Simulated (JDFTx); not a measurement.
Here is a JDFTx 1.7.0 (patched build) calculation.

File CuO.in:

```
lattice \
    4.8236215721     0.0000000000     0.0000000000 \
    0.0000000000     4.8236215721     0.0000000000 \
    0.0000000000     0.0000000000     4.8236215721
coords-type Cartesian
ion Cu     0.0000000000     0.0000000000     0.0000000000 1
ion O      2.4118107861     2.4118107861     2.4118107861 1

ion-species pseudo/Cu.upf
ion-species pseudo/O.upf
elec-cutoff 50 400
elec-ex-corr gga-x-pbe-r gga-c-pbe
kpoint-folding 5 5 5
elec-smearing Fermi 0.0018374661
elec-n-bands 19
electronic-SCF nIterations 100 energyDiffThreshold 1e-09
electronic-minimize nIterations 30 energyDiffThreshold 1e-7
forces-output-coords Cartesian
lattice-minimize nIterations 40 energyDiffThreshold 1e-6

dump-name run.$VAR
dump End Ecomponents EigStats BandEigs Kpoints Forces Stress
```

Potentials or basis: SG15-PBE-1.2 with smoothed tails.

Run with:

```bash
$ jdftx -c 1 -i CuO.in -o CuO.out
```

(1) What does it give for the space group after relaxing (to 0.05 Å)?

(2) Estimate the band gap on the k mesh.

Answers

(1) Pm-3m (No. 221).

(2) none (metal or under the smearing width).

Caveat: the k mesh is coarse (spacing up to 0.49 Å⁻¹), so the values aren't converged; an odd number of electrons without spin polarisation forces a metal; a magnetic or distorted state may lie lower; the run has no spin polarisation; semilocal functionals often make such compounds metallic where correlation or magnetic order opens a gap, which also shifts bond lengths.

Timing: the revPBE cell relaxation behind this (2 atoms in its input) needed 32 s on one thread of Intel Xeon 6975P-C (Granite Rapids). The host was shared with other jobs.
